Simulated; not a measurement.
**Energy ranking of Al2In3 structures**

These are results of an electronic-structure code, DFT PBE, scalar-relativistic, plane waves, PAW, not measurements. Settings: cutoff 420 eV, Γ-centred meshes spaced at most about 0.3 Å⁻¹, and about 0.25 Å⁻¹ or finer for metals (2π included), Gaussian smearing. No spin polarisation.

Formation energies are uncorrected and refer to the elements' standard structures at the same level.

Temperature and zero-point effects are left out. Larger cells and other orderings weren't all tried, so the list isn't exhaustive. For metals, differences of a few meV/atom aren't resolved.

Invented guesses were relaxed alike, and ends that match in structure were merged. ΔE counts from the first row. Coordination counts all near atoms (those within 1.25 times the shortest distance at each site; a plus sign parts nearer from farther groups; a slash parts the counts of unlike sites).

| # | reached from | type and space group | atoms | Å³/atom | coordination | ΔE (meV/atom) | gap on mesh (eV) |
| --- | --- | --- | --- | --- | --- | --- | --- |
| 1 | a relaxed cell, shaken at random and relaxed again | P4_2/mnm (No. 136) | 20 | 23.6 | Al 10, In 12/7+6/14 | 0 | 0.00 |
| 2 | Nb3Si2 type (P4/mbm) | P4/mbm (No. 127) | 10 | 23.8 | Al 9, In 6+4/4+8 | 15 | 0.00 |
| 3 | In2Te3 type (R-3m) | R-3m (No. 166) | 5 | 23.4 | Al 12, In 12 | 30 | 0.00 |
| 4 | Ta3Ru2 type (P4/mmm) | P4/mmm (No. 123) | 10 | 23.7 | Al 9+4/14, In 13/10+4/14 | 43 | 0.00 |
| 5 | Ti2Cu3 type (P4/nmm) | P4/nmm (No. 129) | 10 | 23.5 | Al 10/10+4, In 10/10+4 | 45 | 0.00 |
| 6 | La2O3 type (P-3m1) | P-3m1 (No. 164) | 5 | 25.0 | Al 11, In 11/6+6 | 47 | 0.00 |
| 7 | random cell | P4mm (No. 99) | 5 | 27.6 | Al 8, In 5/8 | 59 | 0.00 |

The lowest: Space group P4_2/mnm (No. 136), tetragonal, a = 7.844 Å, c = 7.672 Å. Around Al lie 1 Al at 2.75 Å, 1 Al at 2.92 Å and 8 In at 2.96–3.17 Å; In on a site of symmetry -4 has 4 Al at 3.14 Å, 8 In at 3.40–3.57 Å and 2 In at 3.84 Å; In on a site of symmetry m2m is surrounded by 6 Al at 2.99–3.09 Å, 6 In at 3.40–3.57 Å and 2 In at 3.91 Å; In on a second site of symmetry m2m is surrounded by 2 Al at 2.96 Å, 4 Al at 3.17 Å, 1 In at 3.20 Å, 6 In at 3.57 Å and 2 In at 3.91 Å. Its energy over the elements is +0.13 eV/atom. A positive value: parting into the elements would lower its energy. An observed structure of this formula, if there is one, may be missing.

Space group P4_2/mnm (No. 136). a = 7.844 Å, b = 7.844 Å, c = 7.672 Å, α = 90.00°, β = 90.00°, γ = 90.00°
| atom | site | symmetry | x | y | z |
| --- | --- | --- | --- | --- | --- |
| Al | 8j | ..m | 0.6238 | 0.6238 | 0.6906 |
| In | 4d | -4.. | 0.0000 | 0.5000 | 0.2500 |
| In | 4f | m.2m | 0.2123 | 0.2123 | 0.0000 |
| In | 4g | m.2m | 0.1442 | 0.1442 | 0.5000 |

The second: Space group P4/mbm (No. 127), tetragonal, a = 7.720 Å, c = 3.992 Å. Around Al lie 1 Al at 2.70 Å and 8 In at 2.94–3.10 Å; In on a site of symmetry 4/m is surrounded by 4 Al at 3.06 Å, 8 In at 3.47 Å and 2 In at 3.99 Å; In on a site of symmetry m2m is surrounded by 6 Al at 2.94–3.10 Å and 4 In at 3.47 Å. Counting all near atoms, the first has Al 10, In 12/7+6/14 and the second has Al 9, In 6+4/4+8. Cells relaxed within their symmetry can be saddle points. Some structure types and database cells were kept out of the candidates from the start, so a known form may be missing.
